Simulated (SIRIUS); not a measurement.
**MnO under changes of volume**

One of the cells (9.734 Å³/atom); the others are scaled copies at fixed shape and fractional positions:

```
CELL_PARAMETERS angstrom
2.69009 0.00000 0.00000
0.00000 2.69009 0.00000
0.00000 0.00000 2.69009
ATOMIC_POSITIONS crystal
Mn 0.00000 0.00000 0.00000
O 0.50000 0.50000 0.50000
```

Measurements of this composition are mostly on another form, of space group No. 225.

- Program: SIRIUS 7.12.0
- Functional: PBE
- Potentials or basis: all-electron FP-LAPW
- Cutoff: 276 eV
- Basis: apw+lo standard
- k mesh: 10 × 10 × 10
- Occupations: fermi-dirac, width 0.05 eV
- Spin: collinear spin, ferromagnetic start
- Starting moments: [4.0, 0.0] μB

| volume (Å³/atom) | energy over the lowest point (meV/atom) | moment (μB per cell) |
| --- | --- | --- |
| 8.970 | ? | ? |
| 9.161 | 25.39 | 3.66 |
| 9.352 | 21.95 | 3.88 |
| 9.734 | 10.22 | 4.32 |
| 9.924 | 5.77 | 4.53 |
| 10.115 | 0.00 | 4.73 |

**Question.** What does the run at 8.970 Å³/atom give?

**Answer.** Energy over the lowest point 32.83 meV/atom; moment 3.61 μB per cell.

Worked out: A Birch-Murnaghan fit of order 3 (a polynomial in V^(-2/3)) to the other rows has no minimum within the range. It gives 26.92 meV/atom at 8.970 Å³/atom, against the run's 32.83. A straight line through the other rows of the moment, of slope 1.13 μB per Å³/atom, extrapolates to 3.45 μB, against the run's 3.61.

Energies are extrapolated to zero smearing.

Caveats: a cell with one magnetic atom can't hold antiferromagnetic order, which such compounds often take.

Timing: 6 timed runs behind this (PBE equation of state; inputs of 2 atoms) took 85 s to 2.2 min of wall time each (median 1.8 min), on one thread of Arm Neoverse V2. The hosts were shared with other jobs.
